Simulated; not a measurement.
Structure: SnS2 (3R-MoS2 type), at its r2SCAN+rVV10 minimum. It is trigonal, R3m (No. 160); a = 3.579 Å, c = 18.243 Å in the conventional setting, 22.49 Å³ an atom. Around Sn lie 6 S at 2.61 Å; around S lie 3 Sn at 2.61 Å.

3 runs of a PAW code on this cell differ in the functional (and in the settings that go with it). Levels are in eV from each run's valence top; v1 is the last filled band, c1 the first empty one.

Run A, mean stress +0.5 GPa (compression positive):

| point | v4 | v3 | v2 | v1 | c1 | c2 |
| --- | --- | --- | --- | --- | --- | --- |
| Γ | -1.18 | -1.04 | -0.25 | -0.25 | 7.16 | 12.31 |
| T | -1.36 | -1.36 | 0.00 | 0.00 | 8.49 | 11.92 |
| H₂ | -5.28 | -4.68 | -3.07 | -0.94 | 8.33 | 9.56 |
| L | -5.14 | -3.19 | -1.28 | -0.70 | 6.95 | 8.99 |

Run B, mean stress +0.9 GPa (compression positive):

| point | v4 | v3 | v2 | v1 | c1 | c2 |
| --- | --- | --- | --- | --- | --- | --- |
| Γ | -1.01 | -0.63 | -0.34 | -0.34 | 0.90 | 5.32 |
| T | -1.14 | -1.14 | -0.16 | -0.16 | 1.98 | 5.11 |
| H₂ | -4.08 | -3.52 | -2.45 | -0.60 | 1.79 | 3.06 |
| L | -3.95 | -2.54 | -1.12 | -0.60 | 0.93 | 2.77 |

Run C, mean stress +1.7 GPa (compression positive):

| point | v4 | v3 | v2 | v1 | c1 | c2 |
| --- | --- | --- | --- | --- | --- | --- |
| Γ | -0.97 | -0.66 | -0.32 | -0.32 | 1.05 | 5.45 |
| T | -1.11 | -1.11 | -0.13 | -0.13 | 2.20 | 5.12 |
| H₂ | -4.10 | -3.57 | -2.46 | -0.61 | 2.08 | 3.29 |
| L | -3.99 | -2.51 | -1.10 | -0.61 | 1.19 | 2.95 |

Q: Match the runs to r2SCAN, DDH-PBE0, Hartree-Fock.

A: A is Hartree-Fock, B is r2SCAN, C is DDH-PBE0. In order of the gap: r2SCAN 0.77, DDH-PBE0 1.03, Hartree-Fock 6.95 eV.

Note: simulated data, non-magnetic, for a generated structure that need not be the stable one.

Spin-orbit coupling is left out.

The stress of a hybrid is loosely converged in these runs.

Run times: 7 timed runs behind this (inputs of 3 atoms) needed 5.1 s to 3.5 min of wall time each (median 68 s), on 2 threads of Arm Neoverse V2. Of these: PBE band structure, 5.1 s; r2SCAN single point, 9.7 s; r2SCAN+rVV10 relaxation, 78 s. Launch command: `dft run input.yaml --threads 2 --pin off --max-ram 2211MiB --backend cpu --events-out ev --progress --plain --runs-dir out`. Each time covers all that its run computed. The hosts were shared, and the program was a development build.
